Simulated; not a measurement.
The calculation used an electronic-structure code, DFT PBE, scalar-relativistic, plane waves, PAW. Several structures of GeMo₂ were relaxed, and the powder pattern of one of them was computed from 10° to 70° in 2θ (λ = 1.5406 Å; lines under 1 % are left out).

Cu Kα1 powder pattern (kinematic, no thermal factors).
```csv
2θ (°),relative intensity
25.92,20
30.02,27
42.97,100
50.87,9
53.31,7
62.40,16
68.73,4
```

Problem. Which structure gives it?
A.

```cif
data_structure
_symmetry_space_group_name_H-M 'I4/mcm'
_symmetry_Int_Tables_number 140
_cell_length_a 6.0609
_cell_length_b 6.0609
_cell_length_c 5.0763
_cell_angle_alpha 90.000
_cell_angle_beta 90.000
_cell_angle_gamma 90.000
_cell_volume 186.48
loop_
_atom_site_label
_atom_site_type_symbol
_atom_site_symmetry_multiplicity
_atom_site_Wyckoff_symbol
_atom_site_fract_x
_atom_site_fract_y
_atom_site_fract_z
_atom_site_occupancy
Ge1 Ge 4 a 0.00000 0.00000 0.25000 1
Mo1 Mo 8 h 0.14808 0.64808 0.00000 1
```

B.

```cif
data_structure
_symmetry_space_group_name_H-M 'Fm-3m'
_symmetry_Int_Tables_number 225
_cell_length_a 5.9481
_cell_length_b 5.9481
_cell_length_c 5.9481
_cell_angle_alpha 90.000
_cell_angle_beta 90.000
_cell_angle_gamma 90.000
_cell_volume 210.45
loop_
_atom_site_label
_atom_site_type_symbol
_atom_site_symmetry_multiplicity
_atom_site_Wyckoff_symbol
_atom_site_fract_x
_atom_site_fract_y
_atom_site_fract_z
_atom_site_occupancy
Ge1 Ge 4 b 0.50000 0.00000 0.00000 1
Mo1 Mo 8 c 0.25000 0.75000 0.75000 1
```

C.

```cif
data_structure
_symmetry_space_group_name_H-M 'P6/mmm'
_symmetry_Int_Tables_number 191
_cell_length_a 4.5677
_cell_length_b 4.5677
_cell_length_c 2.6684
_cell_angle_alpha 90.000
_cell_angle_beta 90.000
_cell_angle_gamma 120.000
_cell_volume 48.21
loop_
_atom_site_label
_atom_site_type_symbol
_atom_site_symmetry_multiplicity
_atom_site_Wyckoff_symbol
_atom_site_fract_x
_atom_site_fract_y
_atom_site_fract_z
_atom_site_occupancy
Ge1 Ge 1 a 0.00000 0.00000 0.00000 1
Mo1 Mo 2 d 0.33333 0.66667 0.50000 1
```

Solution. B. Its strongest line, at 2θ = 42.97°, has d = λ/(2 sin θ) = 2.103 Å and is the (2 2 0) reflection of the conventional Fm-3m cell with a = 5.948 Å. The others have their strongest lines at 37.6° (A); 39.4° (C).

The cells needn't be stable.
